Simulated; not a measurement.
Li started on a Ti site in rutile TiO2, 72 atoms, charge 0

Theory: DFT, PBEsol, PAW, plane waves.

Command:

```sh
dft run in.yaml --threads 8 --pin off --max-ram 118750MiB --runs-dir r --events-out ev --progress --plain --backend cuda --devices 0, --max-vram 170GiB
```

The input less its lattice and atoms (starting moments on atoms near the defect: 1 μB in all):

```yaml
crystal:
  symmetry: { detect: false }
kpoints:
  mp_grid: { grid: [1, 1, 1], shift: [0.25, 0.25, 0.25] }
hamiltonian:
  xc: pbesol
magnetization:
  spin_polarized: true
scf:
  occupations: { method: fermi_dirac, width: 0.01 }
relax:
  f_tol: 0.03
  max_steps: 80
  escape_saddle: false
  adjacent_minimum: "off"
output:
  forces: true
  eigenvalues: true
  populations: true
```

Start:

```xyz
72
Lattice="9.1828 0.0000 0.0000 0.0000 9.1828 0.0000 0.0000 0.0000 8.8166" Properties=species:S:1:pos:R:3 pbc="T T T"
Ti    9.1822    0.0089    8.8144
Ti    0.0175    0.0135    2.9195
Ti    0.0277    9.1713    5.8846
Ti    9.1642    4.5886    0.0351
Ti    9.1720    4.5865    2.9508
Ti    0.0068    4.6238    5.8325
Ti    4.6106    0.0027    0.0186
Ti    4.6082    0.0299    2.9820
Ti    4.5886    9.1379    5.8652
Ti    4.6016    4.6040    8.7848
Ti    4.5844    4.5983    5.9003
Ti    2.2981    2.3125    1.4740
Ti    2.2599    2.3542    4.3838
Ti    2.2750    2.2891    7.3423
Ti    2.2905    6.9218    1.4749
Ti    2.2886    6.8440    4.4227
Ti    2.2925    6.8424    7.3674
Ti    6.9274    2.2625    1.4601
Ti    6.8833    2.3271    4.3610
Ti    6.9032    2.3061    7.3695
Ti    6.8562    6.9254    1.4831
Ti    6.8604    6.8668    4.3879
Ti    6.9073    6.8739    7.3471
Li    4.5954    4.5995    2.9056
O     1.4101    1.3661    8.8052
O     1.3951    1.4034    2.9644
O     1.3915    1.3723    5.8819
O     1.4146    5.9674    8.8041
O     1.3786    6.0046    2.9616
O     1.3746    6.0032    5.8792
O     5.9620    1.4015    0.0275
O     6.0447    1.3868    2.9121
O     6.0235    1.4036    5.8653
O     5.9722    6.0384    0.0264
O     6.0159    5.9839    2.9388
O     6.0205    5.9996    5.9152
O     3.1760    3.1978    8.7929
O     3.1913    3.2146    2.9540
O     3.2301    3.2020    5.8599
O     3.2239    7.7971    8.7999
O     3.1842    7.8003    2.9334
O     3.2169    7.8044    5.8544
O     7.8072    3.2165    0.0126
O     7.8122    3.1686    2.9064
O     7.7929    3.2078    5.8733
O     7.7752    7.7873    8.8068
O     7.7626    7.8091    2.9421
O     7.7920    7.8162    5.8901
O     0.9063    3.6805    1.4818
O     0.8890    3.6653    4.4034
O     0.9069    3.7063    7.3546
O     0.8613    8.2537    1.4816
O     0.9108    8.3064    4.4370
O     0.9172    8.3201    7.3176
O     5.4812    3.7112    1.4415
O     5.4680    3.6654    4.3837
O     5.4687    3.6929    7.3475
O     5.5171    8.2580    1.4639
O     5.4864    8.2680    4.3937
O     5.4547    8.2474    7.3679
O     3.6745    0.9045    1.4548
O     3.7037    0.9123    4.4085
O     3.6964    0.8679    7.3618
O     3.6830    5.4915    1.4421
O     3.6792    5.5439    4.3982
O     3.7516    5.4786    7.3467
O     8.2736    0.8822    1.4978
O     8.2787    0.8964    4.4102
O     8.3071    0.9102    7.3675
O     8.2683    5.4842    1.4513
O     8.2713    5.4999    4.4305
O     8.2805    5.4697    7.3726
```

Steps:

| step | energy less the first (eV) | largest force component (eV/Å) |
| --- | --- | --- |
| start | 0.000 | 2.804 |
| 1 | -1.120 | 2.016 |
| 2 | -1.335 | 1.653 |
| 3 | -1.902 | 0.265 |
| 4 | -1.943 | 0.078 |
| 5 | -1.945 | 0.025 |

End:

```xyz
72
Lattice="9.1828 0.0000 0.0000 0.0000 9.1828 0.0000 0.0000 0.0000 8.8166" Properties=species:S:1:pos:R:3 pbc="T T T"
Ti    0.0051    0.0003    0.0224
Ti    0.0013    0.0039    2.9385
Ti    0.0051    9.1802    5.8535
Ti    9.1811    4.5928    8.8162
Ti    9.1823    4.5953    2.9372
Ti    9.1823    4.5941    5.8757
Ti    4.5886    0.0015    0.0008
Ti    4.5917    0.0036    2.9394
Ti    4.5918    0.0018    5.8774
Ti    4.5959    4.5899    0.0535
Ti    4.5978    4.5899    5.8239
Ti    2.3391    2.3446    1.5079
Ti    2.3376    2.3419    4.3752
Ti    2.2629    2.2675    7.3512
Ti    2.3506    6.8272    1.4745
Ti    2.3608    6.8343    4.4048
Ti    2.3142    6.8684    7.3483
Ti    6.8285    2.3481    1.4724
Ti    6.8384    2.3573    4.4037
Ti    6.8768    2.3060    7.3459
Ti    6.8457    6.8503    1.4992
Ti    6.8462    6.8488    4.3671
Ti    6.9202    6.9214    7.3403
Li    4.5953    4.5947    2.9400
O     1.3931    1.3939    8.8062
O     1.3878    1.3890    2.9410
O     1.3929    1.3956    5.8904
O     1.3623    6.0021    8.8040
O     1.3930    5.9829    2.9402
O     1.3669    6.0001    5.8873
O     6.0000    1.3634    8.8088
O     5.9826    1.3920    2.9423
O     6.0000    1.3660    5.8911
O     5.9911    5.9938    8.8097
O     6.0309    6.0319    2.9391
O     5.9920    5.9928    5.8847
O     3.1951    3.1950    8.8102
O     3.1567    3.1579    2.9380
O     3.1954    3.1942    5.8832
O     3.1855    7.8214    8.8026
O     3.2056    7.7937    2.9343
O     3.1864    7.8237    5.8870
O     7.8197    3.1870    8.8067
O     7.7935    3.2055    2.9385
O     7.8226    3.1861    5.8895
O     7.7919    7.7933    8.8032
O     7.7971    7.7980    2.9366
O     7.7919    7.7953    5.8881
O     0.9003    3.7011    1.4685
O     0.9016    3.7012    4.4110
O     0.9143    3.7080    7.3478
O     0.8975    8.2860    1.4626
O     0.9010    8.2888    4.4151
O     0.9086    8.2788    7.3454
O     5.5510    3.6444    1.3482
O     5.5436    3.6365    4.5287
O     5.5093    3.6771    7.3474
O     5.4859    8.2859    1.4654
O     5.4863    8.2866    4.4092
O     5.4788    8.2731    7.3465
O     3.6981    0.9014    1.4679
O     3.6988    0.9019    4.4108
O     3.7065    0.9160    7.3477
O     3.6434    5.5509    1.3468
O     3.6391    5.5442    4.5299
O     3.6758    5.5105    7.3464
O     8.2854    0.8992    1.4625
O     8.2870    0.9002    4.4150
O     8.2776    0.9099    7.3484
O     8.2846    5.4880    1.4656
O     8.2860    5.4886    4.4104
O     8.2713    5.4806    7.3454
```

The calculation finished and met its thresholds.

Time: 18 s of wall time on one NVIDIA GB200 with 8 processor threads, on a host shared with other runs; peak host memory 2.3 GiB.

(1) How much energy did the relaxation gain, and which atom moved most?

The moment started at 1 μB and ended at 1.0 μB; no other spin state is shown. The program warned that the state may not be the lowest. The one k point has no symmetry partners, which can distort the end along one axis.

Answers

(1) 1.94 eV in 5 steps, from a start with small random displacements; atom 56 (O) moved 0.17 Å, the median atom 0.04 Å (drift of the whole cell removed).
